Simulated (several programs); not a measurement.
What each method gives for GeSnHF (chair-type functionalised monolayer)

GeSnHF as a chair-type functionalised monolayer, relaxed with r2SCAN in the unnamed code, was computed with several methods. The sheet's in-plane cell has a = 4.421 Å, b = 4.421 Å (γ = 120.0°), and its outermost atoms lie 4.13 Å apart along the normal. Around Ge lie 1 H at 1.54 Å and 3 Sn at 2.64 Å; around Sn lie 1 F at 1.92 Å and 3 Ge at 2.64 Å; around H lie 1 Ge at 1.54 Å; around F lie 1 Sn at 1.92 Å. No spin polarisation. The prototype was imposed, so other structures may be more stable.

```xyz
4
Lattice="4.4213 0.0000 0.0000 -2.2107 3.8290 0.0000 0.0000 0.0000 32.0659" Properties=species:S:1:pos:R:3 pbc="T T F"
Ge    0.0000    2.5527   10.3565
Sn    2.2107    1.2763    9.6865
H     0.0000    2.5527   11.9012
F     2.2107    1.2763    7.7705
```
The sheet repeats along a and b alone.

Gaps and times are for a single point on this cell. Times are rough, from shared hosts (AMD EPYC 7R43 64-Core Processor; Arm Neoverse V1), and each method has its own mesh and cell size. A dagger marks a closed or tiny gap in a crystal that DFT finds insulating: a failure of the method or a wrong SCF state. PM6 (MOPAC), PM7 (MOPAC), GFN1-xTB (tblite), GFN2-xTB (tblite) treat a cluster of cells at its zone centre, which samples few k points: where these miss a band edge, the gap comes out too large for that reason alone. Gaps from k meshes are read at a limited set of points (mesh, symmetry points, PBE's band edges), so each method's own least gap may be somewhat smaller. xTB and the PM methods were fitted mostly to molecules, and can miss a solid's gap by electronvolts. Minimal bases can be far off for gaps. Times of the plane-wave rungs are withheld (a dash), since they come from other jobs, hosts and meshes; the meshes of hybrids and Hartree-Fock don't converge their gaps to the digits shown. GLLB-SC's gap includes the derivative discontinuity. d marks a direct gap, i an indirect one (no mark: not told apart).

| method | kind | gap (eV) | atoms computed | processor time |
| --- | --- | --- | --- | --- |
| PM6 (MOPAC) | semi-empirical | 6.87 | cluster | – |
| PM7 (MOPAC) | semi-empirical | 6.71 | cluster | – |
| GFN1-xTB (tblite) | tight binding | 0.00† | cluster | – |
| GFN2-xTB (tblite) | tight binding | 0.00† | cluster | – |
| PBE/single zeta (GPAW) | small basis | 0.25 d | 4 | – |
| light PBE (260 eV, its own mesh) | light plane-wave | 0.31 d | 4 | 8.2 s |
| PBE | semilocal | 0.32 d | 4 | – |
| LDA | semilocal | 0.18 d | 4 | – |
| r2SCAN | semilocal | 0.58 d | 4 | – |
| GLLB-SC (GPAW) | model potential | 0.80 | 4 | – |
| PBE+SOC | semilocal | 0.20 d | 4 | – |
| PBE0 | hybrid | 1.53 d | 4 | – |

Against r2SCAN (0.58 eV) and with closed or daggered gaps left aside, the nearest gap at the points sampled is that of GLLB-SC (GPAW) (+0.21 eV) and the farthest that of PM6 (MOPAC) (+6.28 eV). r2SCAN is only a yardstick of convenience: semilocal gaps usually lie below measured ones, which GLLB-SC and hybrids aim to mend.

Only the rows marked +SOC include spin-orbit coupling.
